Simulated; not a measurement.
# YbSe: levels along high-symmetry lines

```yaml
crystal:
  lattice:
    - [0.00000, 2.92673, 2.92673]
    - [2.92673, 0.00000, 2.92673]
    - [2.92673, 2.92673, 0.00000]
  atoms:
    - { symbol: Yb, position: [0.00000, 0.00000, 0.00000] }
    - { symbol: Se, position: [0.50000, 0.50000, 0.50000] }
```

Atom numbers follow the list: Yb1, Se2.

The cell was built from the rocksalt type and relaxed in the same program, and has space group Fm-3m; it needn't be a known or the stable phase.

Where the f shell is localised, expect the real compound to differ from this run without U.

No spin–orbit coupling, which matters for the heavy atoms here.

All numbers below come from DFT, PBE, all-electron LAPW, scalar-relativistic.

Sampling and basis: a Γ-centred 13×13×13 k mesh, Fermi–Dirac smearing of 0.08 eV, basis error target 0.25 meV/atom, no spin polarisation.

Points in fractions of the reciprocal vectors of this cell: Γ (0, 0, 0), X (0.5, 0, 0.5), U (0.625, 0.25, 0.625), K (0.375, 0.375, 0.75), L (0.5, 0.5, 0.5), W (0.5, 0.25, 0.75). The path joins them by straight lines in the order Γ–X–U–K–Γ–L–W–X; legs that retrace an earlier one aren't tabulated. Energies are in eV from the Fermi level.

Question: Metal or insulator at this level of theory?

Answer: No gap opens: metallic or semimetallic.

Question: Tabulate bands 25 to 32, counted from the lowest band of the run, along the path.

Answer: 
```json
{"k (1/Å)": "0.00", "point": "Γ", "band 25": "-0.42", "band 26": "-0.42", "band 27": "-0.15", "band 28": "-0.15", "band 29": "-0.15", "band 30": "0.63", "band 31": "1.48", "band 32": "1.48"}
{"k (1/Å)": "0.15", "point": "", "band 25": "-0.42", "band 26": "-0.42", "band 27": "-0.27", "band 28": "-0.19", "band 29": "-0.19", "band 30": "1.02", "band 31": "1.32", "band 32": "1.75"}
{"k (1/Å)": "0.31", "point": "", "band 25": "-0.44", "band 26": "-0.43", "band 27": "-0.36", "band 28": "-0.25", "band 29": "-0.25", "band 30": "0.94", "band 31": "1.49", "band 32": "2.45"}
{"k (1/Å)": "0.46", "point": "", "band 25": "-0.45", "band 26": "-0.44", "band 27": "-0.42", "band 28": "-0.29", "band 29": "-0.29", "band 30": "0.49", "band 31": "1.91", "band 32": "2.85"}
{"k (1/Å)": "0.61", "point": "", "band 25": "-0.46", "band 26": "-0.45", "band 27": "-0.45", "band 28": "-0.30", "band 29": "-0.30", "band 30": "0.08", "band 31": "2.29", "band 32": "3.12"}
{"k (1/Å)": "0.77", "point": "", "band 25": "-0.47", "band 26": "-0.46", "band 27": "-0.46", "band 28": "-0.30", "band 29": "-0.30", "band 30": "-0.23", "band 31": "2.48", "band 32": "3.39"}
{"k (1/Å)": "0.92", "point": "", "band 25": "-0.47", "band 26": "-0.46", "band 27": "-0.46", "band 28": "-0.39", "band 29": "-0.30", "band 30": "-0.30", "band 31": "2.29", "band 32": "3.58"}
{"k (1/Å)": "1.07", "point": "X", "band 25": "-0.47", "band 26": "-0.46", "band 27": "-0.46", "band 28": "-0.42", "band 29": "-0.30", "band 30": "-0.30", "band 31": "2.11", "band 32": "3.66"}
{"k (1/Å)": "1.13", "point": "", "band 25": "-0.47", "band 26": "-0.46", "band 27": "-0.46", "band 28": "-0.42", "band 29": "-0.30", "band 30": "-0.28", "band 31": "2.16", "band 32": "3.69"}
{"k (1/Å)": "1.18", "point": "", "band 25": "-0.47", "band 26": "-0.46", "band 27": "-0.46", "band 28": "-0.42", "band 29": "-0.31", "band 30": "-0.19", "band 31": "2.29", "band 32": "3.78"}
{"k (1/Å)": "1.24", "point": "", "band 25": "-0.47", "band 26": "-0.46", "band 27": "-0.46", "band 28": "-0.42", "band 29": "-0.32", "band 30": "-0.04", "band 31": "2.50", "band 32": "3.93"}
{"k (1/Å)": "1.29", "point": "", "band 25": "-0.48", "band 26": "-0.46", "band 27": "-0.46", "band 28": "-0.42", "band 29": "-0.34", "band 30": "0.15", "band 31": "2.76", "band 32": "4.14"}
{"k (1/Å)": "1.34", "point": "", "band 25": "-0.48", "band 26": "-0.46", "band 27": "-0.45", "band 28": "-0.42", "band 29": "-0.35", "band 30": "0.39", "band 31": "3.06", "band 32": "4.39"}
{"k (1/Å)": "1.40", "point": "", "band 25": "-0.48", "band 26": "-0.46", "band 27": "-0.45", "band 28": "-0.42", "band 29": "-0.36", "band 30": "0.66", "band 31": "3.35", "band 32": "4.67"}
{"k (1/Å)": "1.45", "point": "U", "band 25": "-0.48", "band 26": "-0.46", "band 27": "-0.45", "band 28": "-0.42", "band 29": "-0.38", "band 30": "0.96", "band 31": "3.59", "band 32": "4.44"}
{"k (1/Å)": "1.55", "point": "", "band 25": "-0.48", "band 26": "-0.46", "band 27": "-0.45", "band 28": "-0.42", "band 29": "-0.39", "band 30": "1.20", "band 31": "3.59", "band 32": "4.02"}
{"k (1/Å)": "1.64", "point": "", "band 25": "-0.47", "band 26": "-0.46", "band 27": "-0.45", "band 28": "-0.42", "band 29": "-0.39", "band 30": "1.61", "band 31": "3.29", "band 32": "3.68"}
{"k (1/Å)": "1.73", "point": "", "band 25": "-0.47", "band 26": "-0.46", "band 27": "-0.45", "band 28": "-0.42", "band 29": "-0.40", "band 30": "2.12", "band 31": "2.70", "band 32": "3.62"}
{"k (1/Å)": "1.83", "point": "", "band 25": "-0.47", "band 26": "-0.46", "band 27": "-0.45", "band 28": "-0.42", "band 29": "-0.40", "band 30": "2.12", "band 31": "2.70", "band 32": "3.62"}
{"k (1/Å)": "1.92", "point": "", "band 25": "-0.47", "band 26": "-0.46", "band 27": "-0.45", "band 28": "-0.42", "band 29": "-0.39", "band 30": "1.61", "band 31": "3.29", "band 32": "3.68"}
{"k (1/Å)": "2.02", "point": "", "band 25": "-0.48", "band 26": "-0.46", "band 27": "-0.45", "band 28": "-0.42", "band 29": "-0.39", "band 30": "1.20", "band 31": "3.59", "band 32": "4.02"}
{"k (1/Å)": "2.11", "point": "K", "band 25": "-0.48", "band 26": "-0.46", "band 27": "-0.45", "band 28": "-0.42", "band 29": "-0.38", "band 30": "0.96", "band 31": "3.59", "band 32": "4.44"}
{"k (1/Å)": "2.27", "point": "", "band 25": "-0.48", "band 26": "-0.45", "band 27": "-0.45", "band 28": "-0.42", "band 29": "-0.40", "band 30": "2.03", "band 31": "3.71", "band 32": "3.73"}
{"k (1/Å)": "2.44", "point": "", "band 25": "-0.47", "band 26": "-0.45", "band 27": "-0.44", "band 28": "-0.42", "band 29": "-0.41", "band 30": "3.05", "band 31": "3.31", "band 32": "3.34"}
{"k (1/Å)": "2.60", "point": "", "band 25": "-0.47", "band 26": "-0.44", "band 27": "-0.42", "band 28": "-0.41", "band 29": "-0.41", "band 30": "2.46", "band 31": "2.76", "band 32": "2.82"}
{"k (1/Å)": "2.76", "point": "", "band 25": "-0.45", "band 26": "-0.43", "band 27": "-0.40", "band 28": "-0.39", "band 29": "-0.38", "band 30": "2.01", "band 31": "2.23", "band 32": "2.26"}
{"k (1/Å)": "2.92", "point": "", "band 25": "-0.44", "band 26": "-0.42", "band 27": "-0.35", "band 28": "-0.33", "band 29": "-0.31", "band 30": "1.66", "band 31": "1.70", "band 32": "1.82"}
{"k (1/Å)": "3.09", "point": "", "band 25": "-0.42", "band 26": "-0.42", "band 27": "-0.27", "band 28": "-0.22", "band 29": "-0.20", "band 30": "1.07", "band 31": "1.53", "band 32": "1.56"}
{"k (1/Å)": "3.25", "point": "Γ", "band 25": "-0.42", "band 26": "-0.42", "band 27": "-0.15", "band 28": "-0.15", "band 29": "-0.15", "band 30": "0.63", "band 31": "1.48", "band 32": "1.48"}
{"k (1/Å)": "3.38", "point": "", "band 25": "-0.42", "band 26": "-0.42", "band 27": "-0.24", "band 28": "-0.20", "band 29": "-0.20", "band 30": "0.95", "band 31": "1.58", "band 32": "1.58"}
{"k (1/Å)": "3.51", "point": "", "band 25": "-0.44", "band 26": "-0.42", "band 27": "-0.33", "band 28": "-0.28", "band 29": "-0.28", "band 30": "1.24", "band 31": "1.86", "band 32": "1.86"}
{"k (1/Å)": "3.65", "point": "", "band 25": "-0.45", "band 26": "-0.41", "band 27": "-0.39", "band 28": "-0.36", "band 29": "-0.36", "band 30": "1.39", "band 31": "2.27", "band 32": "2.27"}
{"k (1/Å)": "3.78", "point": "", "band 25": "-0.47", "band 26": "-0.41", "band 27": "-0.41", "band 28": "-0.40", "band 29": "-0.40", "band 30": "1.60", "band 31": "2.80", "band 32": "2.80"}
{"k (1/Å)": "3.91", "point": "", "band 25": "-0.48", "band 26": "-0.43", "band 27": "-0.43", "band 28": "-0.42", "band 29": "-0.41", "band 30": "1.92", "band 31": "3.41", "band 32": "3.41"}
{"k (1/Å)": "4.05", "point": "", "band 25": "-0.49", "band 26": "-0.45", "band 27": "-0.45", "band 28": "-0.42", "band 29": "-0.41", "band 30": "2.30", "band 31": "4.02", "band 32": "4.02"}
{"k (1/Å)": "4.18", "point": "L", "band 25": "-0.50", "band 26": "-0.45", "band 27": "-0.45", "band 28": "-0.42", "band 29": "-0.41", "band 30": "2.52", "band 31": "3.98", "band 32": "4.33"}
{"k (1/Å)": "4.29", "point": "", "band 25": "-0.49", "band 26": "-0.45", "band 27": "-0.45", "band 28": "-0.42", "band 29": "-0.41", "band 30": "2.53", "band 31": "3.83", "band 32": "4.33"}
{"k (1/Å)": "4.40", "point": "", "band 25": "-0.49", "band 26": "-0.45", "band 27": "-0.45", "band 28": "-0.42", "band 29": "-0.41", "band 30": "2.54", "band 31": "3.44", "band 32": "4.42"}
{"k (1/Å)": "4.50", "point": "", "band 25": "-0.48", "band 26": "-0.46", "band 27": "-0.45", "band 28": "-0.42", "band 29": "-0.41", "band 30": "2.53", "band 31": "2.99", "band 32": "4.56"}
{"k (1/Å)": "4.61", "point": "", "band 25": "-0.48", "band 26": "-0.46", "band 27": "-0.45", "band 28": "-0.42", "band 29": "-0.41", "band 30": "2.49", "band 31": "2.61", "band 32": "4.37"}
{"k (1/Å)": "4.72", "point": "", "band 25": "-0.47", "band 26": "-0.46", "band 27": "-0.45", "band 28": "-0.42", "band 29": "-0.40", "band 30": "2.40", "band 31": "2.45", "band 32": "3.76"}
{"k (1/Å)": "4.83", "point": "", "band 25": "-0.47", "band 26": "-0.46", "band 27": "-0.44", "band 28": "-0.42", "band 29": "-0.40", "band 30": "2.36", "band 31": "2.42", "band 32": "3.23"}
{"k (1/Å)": "4.94", "point": "W", "band 25": "-0.46", "band 26": "-0.46", "band 27": "-0.44", "band 28": "-0.42", "band 29": "-0.40", "band 30": "2.41", "band 31": "2.41", "band 32": "2.99"}
{"k (1/Å)": "5.01", "point": "", "band 25": "-0.47", "band 26": "-0.46", "band 27": "-0.45", "band 28": "-0.42", "band 29": "-0.40", "band 30": "1.81", "band 31": "2.97", "band 32": "3.02"}
{"k (1/Å)": "5.09", "point": "", "band 25": "-0.47", "band 26": "-0.46", "band 27": "-0.45", "band 28": "-0.42", "band 29": "-0.39", "band 30": "1.25", "band 31": "2.91", "band 32": "3.63"}
{"k (1/Å)": "5.17", "point": "", "band 25": "-0.47", "band 26": "-0.46", "band 27": "-0.45", "band 28": "-0.42", "band 29": "-0.37", "band 30": "0.74", "band 31": "2.80", "band 32": "4.20"}
{"k (1/Å)": "5.24", "point": "", "band 25": "-0.47", "band 26": "-0.46", "band 27": "-0.45", "band 28": "-0.42", "band 29": "-0.35", "band 30": "0.30", "band 31": "2.63", "band 32": "4.30"}
{"k (1/Å)": "5.32", "point": "", "band 25": "-0.47", "band 26": "-0.46", "band 27": "-0.46", "band 28": "-0.42", "band 29": "-0.33", "band 30": "-0.04", "band 31": "2.41", "band 32": "3.93"}
{"k (1/Å)": "5.40", "point": "", "band 25": "-0.47", "band 26": "-0.46", "band 27": "-0.46", "band 28": "-0.42", "band 29": "-0.31", "band 30": "-0.24", "band 31": "2.20", "band 32": "3.72"}
{"k (1/Å)": "5.47", "point": "X", "band 25": "-0.47", "band 26": "-0.46", "band 27": "-0.46", "band 28": "-0.42", "band 29": "-0.30", "band 30": "-0.30", "band 31": "2.11", "band 32": "3.66"}
```

Cost: the run behind this (2 atoms in its input) took 79 s on one thread of Intel Xeon Platinum 8259CL (Skylake/Cascade Lake), with a peak memory of 0.81 GiB. The command was `dft run input.yaml --threads 1 --pin off --max-ram 2048MiB --backend cpu --events-out ev --progress --plain --runs-dir out`. The host was shared, so the time is rough. The program was a development build.
